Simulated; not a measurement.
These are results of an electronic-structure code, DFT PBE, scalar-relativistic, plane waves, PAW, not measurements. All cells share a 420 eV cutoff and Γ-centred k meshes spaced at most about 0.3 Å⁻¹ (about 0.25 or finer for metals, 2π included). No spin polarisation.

Temperature and zero-point effects are left out.

Two relaxed structures of Ga3SbN2:

A.

```cif
data_structure
_symmetry_space_group_name_H-M 'R-3m:H'
_symmetry_Int_Tables_number 166
_cell_length_a 5.8310
_cell_length_b 5.8310
_cell_length_c 14.2463
_cell_angle_alpha 90.000
_cell_angle_beta 90.000
_cell_angle_gamma 120.000
_cell_volume 419.48
loop_
_atom_site_label
_atom_site_type_symbol
_atom_site_symmetry_multiplicity
_atom_site_Wyckoff_symbol
_atom_site_fract_x
_atom_site_fract_y
_atom_site_fract_z
_atom_site_occupancy
Ga1 Ga 9 e 0.16667 0.33333 0.33333 1
Sb1 Sb 3 b 0.33333 0.66667 0.16667 1
N1 N 6 c 0.33333 0.66667 0.93058 1
```

B.

```cif
data_structure
_symmetry_space_group_name_H-M 'P6/mmm'
_symmetry_Int_Tables_number 191
_cell_length_a 5.8397
_cell_length_b 5.8397
_cell_length_c 2.9547
_cell_angle_alpha 90.000
_cell_angle_beta 90.000
_cell_angle_gamma 120.000
_cell_volume 87.26
loop_
_atom_site_label
_atom_site_type_symbol
_atom_site_symmetry_multiplicity
_atom_site_Wyckoff_symbol
_atom_site_fract_x
_atom_site_fract_y
_atom_site_fract_z
_atom_site_occupancy
Ga1 Ga 3 g 0.50000 0.00000 0.50000 1
Sb1 Sb 1 a 0.00000 0.00000 0.00000 1
N1 N 2 c 0.33333 0.66667 0.00000 1
```

Task: Which form is favoured at zero pressure, and by what margin per atom?

Result: B is lower, by 107 meV/atom. A has space group R-3m (No. 166), 23.3 Å³/atom and no gap on its mesh; B has space group P6/mmm (No. 191), 14.5 Å³/atom and no gap. The shortest distance is 1.95 Å (Ga–N) in A and 2.24 Å (Ga–N) in B. B holds Sb–Sb chains (shortest 2.95 Å); in A the shortest Sb–Sb distance is 5.82 Å. The denser one is the lower, and pressure would at first widen the difference. Even the lower one lies +0.55 eV/atom against the reference forms of the elements (uncorrected), so neither is stable at this level. In A, Ga is surrounded by 2 N at 1.95 Å, 2 Sb at 2.91 Å and 4 Ga at 2.92 Å; around Sb lie 6 Ga at 2.91 Å, 2 N at 3.36 Å and 6 N at 3.64 Å; N has 3 Ga at 1.95 Å, 1 Sb at 3.36 Å and 3 Sb at 3.64 Å. In B, Ga has 4 N at 2.24 Å, 6 Ga at 2.92–2.95 Å and 4 Sb at 3.27 Å; Sb has 2 Sb at 2.95 Å, 12 Ga at 3.27 Å and 6 N at 3.37 Å; N is surrounded by 6 Ga at 2.24 Å, 2 N at 2.95 Å, 3 Sb at 3.37 Å and 3 N at 3.37 Å. Both come from invented guesses. The lowest form computed isn't among them: it has space group P4/mmm (No. 123), 15.4 Å³/atom and lies 217 meV/atom below the best shown.

These runs have no spin–orbit coupling, which can matter for Sb. The zero gap of R-3m may come from the functional, which often closes small gaps. Cells relaxed within their symmetry can be saddle points. Some structure types and database cells were kept out of the candidates from the start, so a known form may be missing.
